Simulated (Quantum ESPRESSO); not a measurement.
# Grüneisen parameters and expansion of SiO2 (P3_221), part 2 of 8

Wanted: mode Grüneisen parameters of SiO2 and a free-energy fit over volumes. The starting cell is a computed one from a database.

Quantum ESPRESSO 7.5; DFT PBE, scalar-relativistic, plane waves, GBRV ultrasoft pseudopotentials.

So far. Step 2 (Probe on a coarse mesh): The start is under 5.7 GPa at this level and looks like an insulator or semiconductor on this mesh.

### 3. Finding the static equilibrium

The vibrations must be taken about the equilibrium of this functional, not about the starting cell, so the structure is relaxed.

relax.in

```
&CONTROL
  calculation   = 'vc-relax'
  prefix        = 'x'
  outdir        = './tmp'
  pseudo_dir    = './pseudo'
  tprnfor       = .true.
  tstress       = .true.
  forc_conv_thr = 2.0d-05
  etot_conv_thr = 1.0d-07
  nstep         = 40
/
&SYSTEM
  ibrav       = 0
  nat         = 9
  ntyp        = 2
  ecutwfc     = 45.0
  ecutrho     = 270.0
  occupations = 'fixed'
  nbnd        = 26
/
&ELECTRONS
  conv_thr         = 1.0d-11
  mixing_beta      = 0.7
  electron_maxstep = 100
/
&IONS
/
&CELL
  press_conv_thr = 0.1
/
ATOMIC_SPECIES
 Si     28.0850  Si.upf
 O      15.9990  O.upf
CELL_PARAMETERS angstrom
     4.916557807    0.000000000    0.000000000
    -2.458278904    4.257863960    0.000000000
     0.000000000    0.000000000    5.431625250
ATOMIC_POSITIONS crystal
 Si     0.000000000   0.468798230   0.333333330
 Si     0.531201770   0.531201770   0.000000000
 Si     0.468798230   0.000000000   0.666666670
 O      0.144538360   0.731439790   0.547819600
 O      0.586901430   0.855461640   0.881152930
 O      0.268560210   0.413098570   0.214486270
 O      0.413098570   0.268560210   0.785513730
 O      0.855461640   0.586901430   0.118847070
 O      0.731439790   0.144538360   0.452180400
K_POINTS automatic
 6 6 4 0 0 0
```

Launch:

```console
$ OMP_NUM_THREADS=1 mpirun -n 8 pw.x -nk 8 -in relax.in > relax.out
```

Log:

```text
[banner, memory and clock lines left out]
Program PWSCF v.7.5

     Message from routine setup:
     using ibrav=0 with symmetry is DISCOURAGED, use correct ibrav instead

     G-vector sticks info

     bravais-lattice index     =            0
     lattice parameter (alat)  =       9.2909  a.u.
     unit-cell volume          =     767.3250 (a.u.)^3
     number of atoms/cell      =            9
     number of atomic types    =            2
     number of electrons       =        48.00
     number of Kohn-Sham states=           26
     kinetic-energy cutoff     =      45.0000  Ry
     charge density cutoff     =     270.0000  Ry
     scf convergence threshold =      1.0E-11
     mixing beta               =       0.7000
     number of iterations used =            8  plain     mixing
     energy convergence thresh.=      1.0E-07
     force convergence thresh. =      2.0E-05
     press convergence thresh. =      1.0E-01
     Exchange-correlation= SLA  PW   PBE  PBE
                           (   1   4   3   4   0   0   0)
     nstep                     =           40

     celldm(1)=   9.290948  celldm(2)=   0.000000  celldm(3)=   0.000000
     celldm(4)=   0.000000  celldm(5)=   0.000000  celldm(6)=   0.000000

     crystal axes: (cart. coord. in units of alat)
               a(1) = (   1.000000   0.000000   0.000000 )
               a(2) = (  -0.500000   0.866025   0.000000 )
               a(3) = (   0.000000   0.000000   1.104762 )

     reciprocal axes: (cart. coord. in units 2 pi/alat)
               b(1) = (  1.000000  0.577350 -0.000000 )
               b(2) = (  0.000000  1.154701  0.000000 )
               b(3) = (  0.000000 -0.000000  0.905173 )

     PseudoPot. # 1 for Si read from file:
     ./pseudo/Si.upf
     Pseudo is Ultrasoft + core correction, Zval =  4.0
     Using radial grid of  899 points,  6 beta functions with:
                l(1) =   0
                l(2) =   0
                l(3) =   1
                l(4) =   1
                l(5) =   2
                l(6) =   2
     Q(r) pseudized with  8 coefficients,  rinner =    0.900   0.900   0.900
                                                       0.900   0.900

     PseudoPot. # 2 for O  read from file:
     ./pseudo/O.upf
     Pseudo is Ultrasoft + core correction, Zval =  6.0
     Using radial grid of  737 points,  5 beta functions with:
                l(1) =   0
                l(2) =   0
                l(3) =   1
                l(4) =   1
                l(5) =   2
     Q(r) pseudized with  8 coefficients,  rinner =    0.900   0.900   0.900
                                                       0.900   0.900

     atomic species   valence    mass     pseudopotential
     Si                4.00    28.08500     Si( 1.00)
     O                 6.00    15.99900     O ( 1.00)

      6 Sym. Ops. (no inversion) found ( 4 have fractional translation)

   Cartesian axes

     site n.     atom                  positions (alat units)
         1        Si     tau(   1) = (  -0.2343991   0.4059912   0.3682539  )
         2        Si     tau(   2) = (   0.2656009   0.4600342   0.0000000  )
         3        Si     tau(   3) = (   0.4687982   0.0000000   0.7365079  )
         4        O      tau(   4) = (  -0.2211815   0.6334454   0.6052102  )
         5        O      tau(   5) = (   0.1591706   0.7408515   0.9734641  )
         6        O      tau(   6) = (   0.0620109   0.3577539   0.2369562  )
         7        O      tau(   7) = (   0.2788185   0.2325800   0.8678056  )
         8        O      tau(   8) = (   0.5620109   0.5082715   0.1312977  )
         9        O      tau(   9) = (   0.6591706   0.1251739   0.4995516  )

     number of k points=    24
                       cart. coord. in units 2pi/alat
        k(    1) = (   0.0000000   0.0000000   0.0000000), wk =   0.0138889
        k(    2) = (   0.0000000   0.0000000   0.2262931), wk =   0.0277778
        k(    3) = (   0.0000000   0.0000000  -0.4525863), wk =   0.0138889
        k(    4) = (   0.0000000   0.1924501   0.0000000), wk =   0.0833333
        k(    5) = (   0.0000000   0.1924501   0.2262931), wk =   0.0833333
        k(    6) = (   0.0000000   0.1924501  -0.4525863), wk =   0.0833333
        k(    7) = (   0.0000000   0.3849002   0.0000000), wk =   0.0833333
        k(    8) = (   0.0000000   0.3849002   0.2262931), wk =   0.0833333
        k(    9) = (   0.0000000   0.3849002  -0.4525863), wk =   0.0833333
        k(   10) = (   0.0000000  -0.5773503   0.0000000), wk =   0.0416667
        k(   11) = (   0.0000000  -0.5773503   0.2262931), wk =   0.0833333
        k(   12) = (   0.0000000  -0.5773503  -0.4525863), wk =   0.0416667
        k(   13) = (   0.1666667   0.2886751   0.0000000), wk =   0.0833333
        k(   14) = (   0.1666667   0.2886751   0.2262931), wk =   0.1666667
        k(   15) = (   0.1666667   0.2886751  -0.4525863), wk =   0.0833333
        k(   16) = (   0.1666667   0.4811252   0.0000000), wk =   0.1666667
[...]
Dense  grid:    57539 G-vectors     FFT dimensions: (  50,  50,  54)

     Smooth grid:    31327 G-vectors     FFT dimensions: (  40,  40,  45)

     Check: negative core charge=   -0.000002

     Initial potential from superposition of free atoms

     starting charge      47.9980, renormalised to      48.0000
     Starting wfcs are   36 randomized atomic wfcs

     per-process dynamical memory:    55.6 Mb

     Self-consistent Calculation

     iteration #  1     ecut=    45.00 Ry     beta= 0.70
     Davidson diagonalization with overlap
     ethr =  1.00E-02,  avg # of iterations =  2.1

     total energy              =    -222.54984235 Ry
     estimated scf accuracy    <       2.39042772 Ry

     iteration #  2     ecut=    45.00 Ry     beta= 0.70
     Davidson diagonalization with overlap
     ethr =  4.98E-03,  avg # of iterations =  2.1

     total energy              =    -223.35894673 Ry
     estimated scf accuracy    <       1.34151142 Ry

     iteration #  3     ecut=    45.00 Ry     beta= 0.70
     Davidson diagonalization with overlap
     ethr =  2.79E-03,  avg # of iterations =  2.0

     total energy              =    -223.53976335 Ry
     estimated scf accuracy    <       0.02295022 Ry

     iteration #  4     ecut=    45.00 Ry     beta= 0.70
     Davidson diagonalization with overlap
     ethr =  4.78E-05,  avg # of iterations =  5.9

     total energy              =    -223.55215207 Ry
     estimated scf accuracy    <       0.02372246 Ry

     iteration #  5     ecut=    45.00 Ry     beta= 0.70
     Davidson diagonalization with overlap
     ethr =  4.78E-05,  avg # of iterations =  2.0

[...]
7        O      tau(   7) = (   0.2926096   0.2264461   0.8903394  )
         8        O      tau(   8) = (   0.5605311   0.5179763   0.1431522  )
         9        O      tau(   9) = (   0.6790429   0.1401843   0.5167458  )

     number of k points=    24
                       cart. coord. in units 2pi/alat
[...]
k(   17) = (   0.1631658   0.4710192   0.2230588), wk =   0.1666667
        k(   18) = (   0.1631658   0.4710192  -0.4461176), wk =   0.1666667
        k(   19) = (   0.3263316   0.5652230  -0.0000000), wk =   0.0277778
        k(   20) = (   0.3263316   0.5652230   0.2230588), wk =   0.0555556
        k(   21) = (   0.3263316   0.5652230  -0.4461176), wk =   0.0277778
        k(   22) = (  -0.0000000   0.1884077  -0.2230588), wk =   0.0833333
        k(   23) = (  -0.0000000   0.3768153  -0.2230588), wk =   0.0833333
        k(   24) = (  -0.1631658   0.4710192  -0.2230588), wk =   0.1666667

     Dense  grid:    60781 G-vectors     FFT dimensions: (  50,  50,  60)

     Smooth grid:    33135 G-vectors     FFT dimensions: (  45,  45,  45)

     Check: negative core charge=   -0.000002

     Initial potential from superposition of free atoms

     starting charge      47.9980, renormalised to      48.0000
     Starting wfcs are   36 randomized atomic wfcs

     per-process dynamical memory:    67.9 Mb

     Self-consistent Calculation

[...]
total energy              =    -223.55901220 Ry
[...]
iteration # 10     ecut=    45.00 Ry     beta= 0.70
     Davidson diagonalization with overlap
     ethr =  3.49E-09,  avg # of iterations =  2.0

     total energy              =    -223.55901219 Ry
     estimated scf accuracy    <       0.00000036 Ry

     iteration # 11     ecut=    45.00 Ry     beta= 0.70
     Davidson diagonalization with overlap
     ethr =  7.52E-10,  avg # of iterations =  2.0

     total energy              =    -223.55901229 Ry
     estimated scf accuracy    <          3.0E-09 Ry

     iteration # 12     ecut=    45.00 Ry     beta= 0.70
     Davidson diagonalization with overlap
     ethr =  6.34E-12,  avg # of iterations =  5.0

     total energy              =    -223.55901229 Ry
     estimated scf accuracy    <          2.5E-09 Ry

     iteration # 13     ecut=    45.00 Ry     beta= 0.70
     Davidson diagonalization with overlap
     ethr =  5.27E-12,  avg # of iterations =  2.0

     total energy              =    -223.55901229 Ry
     estimated scf accuracy    <          3.6E-10 Ry

     iteration # 14     ecut=    45.00 Ry     beta= 0.70
     Davidson diagonalization with overlap
     ethr =  7.51E-13,  avg # of iterations =  2.0

     total energy              =    -223.55901229 Ry
     estimated scf accuracy    <          1.2E-11 Ry

     iteration # 15     ecut=    45.00 Ry     beta= 0.70
     Davidson diagonalization with overlap
     ethr =  1.00E-13,  avg # of iterations =  2.5

     total energy              =    -223.55901229 Ry
     estimated scf accuracy    <          1.0E-13 Ry

     iteration # 16     ecut=    45.00 Ry     beta= 0.70
     Davidson diagonalization with overlap
     ethr =  1.00E-13,  avg # of iterations =  1.0

     total energy              =    -223.55901229 Ry
     estimated scf accuracy    <          1.0E-12 Ry

     iteration # 17     ecut=    45.00 Ry     beta= 0.70
     Davidson diagonalization with overlap
     ethr =  1.00E-13,  avg # of iterations =  1.0

     End of self-consistent calculation

          k = 0.0000 0.0000 0.0000 (  4145 PWs)   bands (ev):

[...]
k =-0.0000-0.0000 0.2231 (  4132 PWs)   bands (ev):

[...]
k = 0.0000 0.0000-0.4461 (  4174 PWs)   bands (ev):

[...]
k =-0.0000 0.1884-0.0000 (  4143 PWs)   bands (ev):

[...]
k =-0.0000 0.1884 0.2231 (  4135 PWs)   bands (ev):

[...]
k =-0.0000 0.1884-0.4461 (  4148 PWs)   bands (ev):

[...]
k =-0.0000 0.3768-0.0000 (  4118 PWs)   bands (ev):

[...]
k =-0.0000 0.3768 0.2231 (  4136 PWs)   bands (ev):

[...]
k =-0.0000 0.3768-0.4461 (  4142 PWs)   bands (ev):

[...]
k = 0.0000-0.5652 0.0000 (  4124 PWs)   bands (ev):

[...]
k = 0.0000-0.5652 0.2231 (  4140 PWs)   bands (ev):

[...]
k = 0.0000-0.5652-0.4461 (  4148 PWs)   bands (ev):

[...]
k = 0.1632 0.2826-0.0000 (  4136 PWs)   bands (ev):

[...]
k = 0.1632 0.2826 0.2231 (  4125 PWs)   bands (ev):

[...]
k = 0.1632 0.2826-0.4461 (  4150 PWs)   bands (ev):

[...]
k = 0.1632 0.4710-0.0000 (  4144 PWs)   bands (ev):

[...]
k = 0.1632 0.4710 0.2231 (  4152 PWs)   bands (ev):

[...]
9.9657  10.8904

          k = 0.1632 0.4710-0.4461 (  4140 PWs)   bands (ev):

[...]
10.3167  10.9819

          k = 0.3263 0.5652-0.0000 (  4194 PWs)   bands (ev):

[...]
10.5337  10.5337

          k = 0.3263 0.5652 0.2231 (  4146 PWs)   bands (ev):

[...]
10.4352  10.8649

          k = 0.3263 0.5652-0.4461 (  4152 PWs)   bands (ev):

[...]
10.3926  11.5436

          k =-0.0000 0.1884-0.2231 (  4135 PWs)   bands (ev):

[...]
-3.7967  -3.4741  -3.2466  -2.8548  -0.9912  -0.6302  -0.5315  -0.2082
     0.0298   0.3804   0.4894   0.5927   1.0622   1.4562   1.6453   1.9124
     8.5849  10.8164

          k =-0.0000 0.3768-0.2231 (  4136 PWs)   bands (ev):

   -16.8693 -16.3015 -15.6589 -15.2105 -15.1896 -15.1659  -6.5500  -5.3209
    -4.0614  -3.4080  -3.0634  -2.8903  -1.1104  -0.7892  -0.4513  -0.2377
     0.0393   0.3422   0.4275   0.8062   1.1174   1.2205   1.6454   1.8402
     9.4176  10.8541

          k =-0.1632 0.4710-0.2231 (  4152 PWs)   bands (ev):

   -16.7471 -16.3138 -15.7919 -15.2178 -15.1993 -15.1707  -6.3549  -5.2680
    -4.3209  -3.3720  -3.0670  -2.7842  -1.0985  -0.8711  -0.5466  -0.1559
     0.0744   0.2189   0.5397   0.7952   1.0706   1.2400   1.5931   1.8081
     9.9943  10.9060

     highest occupied, lowest unoccupied level (ev):     1.9659    7.6719

!    total energy              =    -223.55901229 Ry
     estimated scf accuracy    <          2.1E-14 Ry

     The total energy is the sum of the following terms:
     one-electron contribution =    -112.73741583 Ry
     hartree contribution      =      81.31812634 Ry
     xc contribution           =     -57.89607196 Ry
     ewald contribution        =    -134.24365085 Ry

     convergence has been achieved in  17 iterations

     Forces acting on atoms (cartesian axes, Ry/au):

[...]
atom    2 type  1   force =     0.00000634    0.00001097   -0.00000000
     atom    3 type  1   force =    -0.00001267   -0.00000000    0.00000000
     atom    4 type  2   force =     0.00003316   -0.00001676   -0.00000585
     atom    5 type  2   force =    -0.00003109   -0.00002034   -0.00000585
     atom    6 type  2   force =    -0.00000207    0.00003710   -0.00000585
     atom    7 type  2   force =     0.00003316    0.00001676    0.00000585
     atom    8 type  2   force =    -0.00000207   -0.00003710    0.00000585
     atom    9 type  2   force =    -0.00003109    0.00002034    0.00000585

     Total force =     0.000095     Total SCF correction =     0.000000

     Computing stress (Cartesian axis) and pressure

          total   stress  (Ry/bohr**3)                   (kbar)     P=       -0.59
  -0.00000415  -0.00000000   0.00000000           -0.61       -0.00        0.00
  -0.00000000  -0.00000415   0.00000000           -0.00       -0.61        0.00
   0.00000000   0.00000000  -0.00000377            0.00        0.00       -0.55

     XML data file, charge density, pseudopotentials, collected wavefunctions
```

It took 2.3 min on 8 MPI ranks of Arm Neoverse V2, shared host; 18 min of CPU time.

The steps of the relaxation (22 of 23):

```csv
step,energy less that of the first step (eV),largest force (eV/Å),volume (Å³)
1,0.0000,0.3016,113.71
2,-0.0588,0.0889,117.08
3,-0.0598,0.0530,116.86
4,-0.0607,0.0370,116.84
5,-0.0615,0.0275,116.91
6,-0.0627,0.0301,117.10
7,-0.0642,0.0406,117.44
8,-0.0657,0.0563,118.00
9,-0.0667,0.0661,118.57
10,-0.0677,0.0619,119.01
11,-0.0689,0.0526,119.40
13,-0.0721,0.0238,120.26
14,-0.0725,0.0204,120.27
15,-0.0728,0.0147,120.24
16,-0.0729,0.0058,120.25
17,-0.0729,0.0046,120.31
18,-0.0729,0.0039,120.35
19,-0.0729,0.0017,120.37
20,-0.0729,0.0015,120.37
21,-0.0730,0.0007,120.36
22,-0.0730,0.0005,120.36
23,-0.0765,0.0010,120.36
```

```csv
"conventional cell, symmetrised",before,after,change
a (Å),4.917,5.022,+2.1 %
b (Å),4.917,5.022,+2.1 %
c (Å),5.432,5.510,+1.4 %
volume (Å³/atom),12.63,13.37,+5.9 %
```

The atoms that moved most (Å, as changes of fractional coordinates times the final cell):

```csv
atom,dx,dy,dz,length
O5,0.028,-0.061,-0.049,0.083
O8,-0.067,-0.006,0.049,0.083
O9,0.028,0.061,0.049,0.083
O4,0.038,0.055,-0.049,0.083
O7,0.038,-0.055,0.049,0.083
O6,-0.067,0.006,-0.049,0.083
Si1,-0.019,0.033,0.000,0.038
Si3,0.038,0.000,0.000,0.038
```

This step gave:

* volume per atom: 13.37 Å³
* pressure: -0.059 GPa
* gap on the k-mesh: 5.706 eV

After the last step pw.x solved the final cell once more on a basis chosen for it, which moves the energy without moving the atoms.

(Part 2 of 8 ends here.)

[Logs are printed without paths, hosts, clocks, repeated set-up lines and the standing remarks that a program may print on its own settings, such as how far it seeks lower states.]

[Hosts, paths, dates, database ids (printed as entryN), source tags and the programs' standing remarks are cut or masked in the printed files.]

[A step with changed settings may run another functional than the one named; its input shows which.]

[Of the runs on displaced cells, only some may be shown.]
